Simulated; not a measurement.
Level of theory: DFT PBE, scalar-relativistic, plane waves, PAW. All cells share a 420 eV cutoff and Γ-centred k meshes spaced at most about 0.3 Å⁻¹ (about 0.25 or finer for metals, 2π included). No spin polarisation.

Each guess is relaxed in cell and atoms at zero pressure, on a coarse mesh first where it starts far from rest and then on a converged one. The steps can't lower the symmetry of the start, but it can rise. Energies are static (0 K, no zero-point motion).

Two unrelaxed guesses for Mg₂Cd₃Te:

A.

```yaml
crystal:
  lattice:
    - [4.61632, 0.00000, 0.00000]
    - [-2.30816, 3.99785, 0.00000]
    - [0.00000, 0.00000, 7.82117]
  atoms:
    - { symbol: Mg, position: [0.00000, 0.00000, 0.64137] }
    - { symbol: Mg, position: [0.00000, 0.00000, 0.35863] }
    - { symbol: Cd, position: [0.50000, 0.00000, 0.50000] }
    - { symbol: Cd, position: [0.00000, 0.50000, 0.50000] }
    - { symbol: Cd, position: [0.50000, 0.50000, 0.50000] }
    - { symbol: Te, position: [0.00000, 0.00000, 0.00000] }
```

B.

```yaml
crystal:
  lattice:
    - [5.85744, 0.00000, 0.00000]
    - [-2.92872, 5.07269, 0.00000]
    - [0.00000, 0.00000, 5.00643]
  atoms:
    - { symbol: Mg, position: [0.66667, 0.33333, 0.32500] }
    - { symbol: Mg, position: [0.33333, 0.66667, 0.67500] }
    - { symbol: Cd, position: [0.50000, 0.00000, 0.00000] }
    - { symbol: Cd, position: [0.00000, 0.50000, 0.00000] }
    - { symbol: Cd, position: [0.50000, 0.50000, 0.00000] }
    - { symbol: Te, position: [0.00000, 0.00000, 0.50000] }
```

Question: Which guess leads to the lower structure, and by how much?

Answer: B ends lower, by 70 meV/atom. A: P6/mmm at 24.1 Å³/atom → P6/mmm at 38.4 Å³/atom; B: P-3m1 at 24.8 Å³/atom → P6/mmm at 25.9 Å³/atom. Counting Cd or Mg atoms around Te (for each partner element, those within 1.25 times its shortest distance or 1.15 times the sum of covalent radii, where it is the nearest in units of that sum or under 1.3; the shortest distance is added where it is long for a bond), the end of A has Te 2 and the end of B has Te 6 from 3.4 Å. End of A. Conventional cell: a = 5.719 Å, c = 8.139 Å. Around Mg lie 1 Te at 2.60 Å, 1 Mg at 2.94 Å and 6 Cd at 3.22 Å; Cd is surrounded by 4 Cd at 2.86 Å and 4 Mg at 3.22 Å; Te is surrounded by 2 Mg at 2.60 Å. End of B. Conventional cell: a = 5.928 Å, c = 5.108 Å. Around Mg lie 6 Cd at 3.07 Å, 3 Mg at 3.42 Å and 3 Te at 3.42 Å; Cd is surrounded by 4 Cd at 2.96 Å, 4 Mg at 3.07 Å and 4 Te at 3.91 Å; around Te lie 6 Mg at 3.42 Å and 12 Cd at 3.91 Å.

Ends held by symmetry can be saddle points. Neither end is the lowest form computed: that has space group P6mm (No. 183) and lies 22 meV/atom below the better end. These runs have no spin–orbit coupling, which can matter for Te. Some types were kept out of the candidates beforehand, so the set may lack a known form.
